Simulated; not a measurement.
Start of a relaxation of HfS2:

```xyz
3
Lattice="3.7912 0.0000 0.0000 -1.8956 3.2833 0.0000 0.0000 0.0000 4.0003" Properties=species:S:1:pos:R:3 pbc="T T T"
Hf    0.0000    0.0000    0.0000
S     0.0000    2.1889    1.1125
S     0.0000    2.1889    2.8878
```

The calculation used an electronic-structure code, DFT PBE, scalar-relativistic, plane waves, PAW. Cutoff 420 eV, Gaussian smearing, Γ-centred meshes. Cell and atoms relax first on a coarse mesh and then on a converged one. In between, the cell is made exact in the group found at 0.06 Å. The steps can't lower the symmetry of their start. No spin polarisation.

A guess keeps its type if space group and coordination stay and the shape of the cell changes little (axis ratios within about 15 %, angles within 6°); the volume may change.

Problem. Will the relaxed cell still be of the starting type?

Solution. It doesn't keep its type. The symmetry stays P-6m2 (No. 187). The volume per atom grows by 64.9 %, from 16.6 to 27.4 Å³. The shortest distance goes from 1.78 Å (S–S) to 2.58 Å (Hf–S). The ratio c/a of the conventional cell changes by a factor of 2.02. Counting neighbours within 15 % of an atom's shortest distance, the start has Hf 6, S 1 and the end Hf 6, S 3. In detail, at the end Hf has 6 S at 2.58 Å; S is surrounded by 3 Hf at 2.58 Å.

```
CELL_PARAMETERS angstrom
3.54279 0.00000 0.00000
-1.77139 3.06815 0.00000
0.00000 0.00000 7.55630
ATOMIC_POSITIONS crystal
Hf 0.00000 0.00000 0.00000
S 0.33333 0.66667 0.20739
S 0.33333 0.66667 0.79261
```

The last run used a 12×12×4 mesh (in the run's order of axes) for its 3-atom cell and Gaussian smearing of 0.02 eV. No dispersion correction is applied, so the spacing and binding between layers, chains or molecules are poorly described. Spin–orbit coupling, which can matter for Hf, is left out. A structure relaxed within its symmetry needn't be a true minimum.

Wall-clock times with 3 atoms in the input, where recorded: PBE single point, 2.1 s; PBE cell relaxation (2 runs), 52 to 69 s each. They ran on one thread of Intel Xeon Platinum 8375C (Ice Lake). Launch command: `dft run input.yaml --threads 1 --pin off --max-ram 2048MiB --backend cpu --events-out ev --progress --plain --runs-dir out`. This isn't a like-for-like benchmark. The hosts were shared, and the program was a development build.
